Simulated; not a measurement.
The elements of this relaxed trial crystal are hidden behind letters.

```
lattice vectors (Å)
   4.2135    0.0000    0.0000
   0.0000    4.2135    0.0000
   0.0000    0.0000    8.9681
fractional positions
X 0.0000 0.5000 0.0000
X 0.5000 0.0000 0.0000
X 0.0000 0.5000 0.3371
X 0.5000 0.0000 0.3371
X 0.0000 0.5000 0.6629
X 0.5000 0.0000 0.6629
Z 0.0000 0.0000 0.5000
Q 0.5000 0.5000 0.1687
Q 0.0000 0.0000 0.1698
Q 0.5000 0.5000 0.5000
Q 0.5000 0.5000 0.8313
Q 0.0000 0.0000 0.8302
```

These are results of DFT PBE, scalar-relativistic, plane waves, PAW, not measurements. Plane waves to 420 eV, a 10×10×4 mesh through Γ for the 12-atom cell and 0.10 eV Gaussian smearing; no spin polarisation.

```
Space group                                 : P4/mmm (No. 123)
Conventional cell                           : a = 4.214 Å, c = 8.968 Å
Volume per atom                             : 13.27 Å³
Density                                     : 7.57 g/cm³
Formation energy                            : −0.63 eV/atom
Gap on the 10×10×4 mesh of the 12-atom cell : 0 eV (a metal)
```

Energies are uncorrected and count from the elements' standard states at the same level.

Problem. X is a p-block element of period 3, Z is a d-block element of period 4 and Q is a d-block element of period 5. Which elements are they?

Solution. X = Al, Z = Co, Q = Ru, so the formula is Al6CoRu5. Density times volume gives a mean mass of 7.57 × 13.27/1.6605 = 60.5 u per atom, and this set has 60.5 u. Around Al on a site of symmetry mmm lie 8 Ru at 2.59–2.60 Å and 6 Al at 2.98–3.02 Å; Co is surrounded by 8 Al at 2.56 Å and 6 Ru at 2.96–2.98 Å; around Ru on a site of symmetry 4mm lie 8 Al at 2.59 Å and 6 Ru at 2.97–3.03 Å; 3 more sites not described. Other sets within the hints have nearly the same mass, so mass alone doesn't settle it; this one was computed.

Trial moments died out on the coarse mesh, so the last step has no spin; another magnetic start might hold. A later test with randomly moved atoms came back to the same energy, though modes that don't fit the test's cell weren't probed.

Wall times with 12 atoms in the input, where recorded: PBE single point, 31 s; PBE cell relaxation (2 runs), 1.7 to 1.8 min each. They ran on 4 threads of Intel Xeon at 2.5 GHz (Skylake/Cascade Lake). Launch command: `dft run input.yaml --threads 4 --pin off --max-ram 8192MiB --backend cpu --events-out ev --progress --plain --runs-dir out`. The times give a sense of scale, and aren't a controlled comparison. The hosts were shared, and the program was a development build.
